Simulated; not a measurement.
Notes on C

```yaml
crystal:
  lattice:
    - [-1.23654, 1.22952, 1.12443]
    - [1.28233, -1.27784, 1.21854]
    - [1.20991, 1.25120, -1.17275]
  atoms:
    - { symbol: C, position: [0.99727, 0.01456, 0.01939] }
```

The numbers come from plane-wave PAW DFT: r2SCAN, no spin polarisation, 500 eV, 10×10×10 (shifted by 0.5, 0.5, 0.5 steps) k points, fermi-dirac occupations (width 0.1 eV). Nothing was relaxed.

Contacts: C–C at 2.07 Å: least valence density 0.51 e/Å³ and ELF 0.53 there. Both are smooth PAW fields, read partly inside the augmentation spheres.
Stress: The pressure is -9.4 GPa (compression positive), so with the atoms held at these fractions the cell would first shrink. The principal stresses -17.9, -11.0, 0.7 GPa differ, so its shape would change too.
Electronic structure: It is a metal, with about 0.37 states/eV a cell as the mean within 0.25 eV of the Fermi level, mostly C p (83 %) and C s (16 %).

Origin: a cell with some sites substituted, so it need not be a known compound. Caveats: the k mesh is coarse if the cell is a metal.

Run time: the run behind this took 9.9 s (wall time) on 2 threads (processor not recorded). The program was a development build.
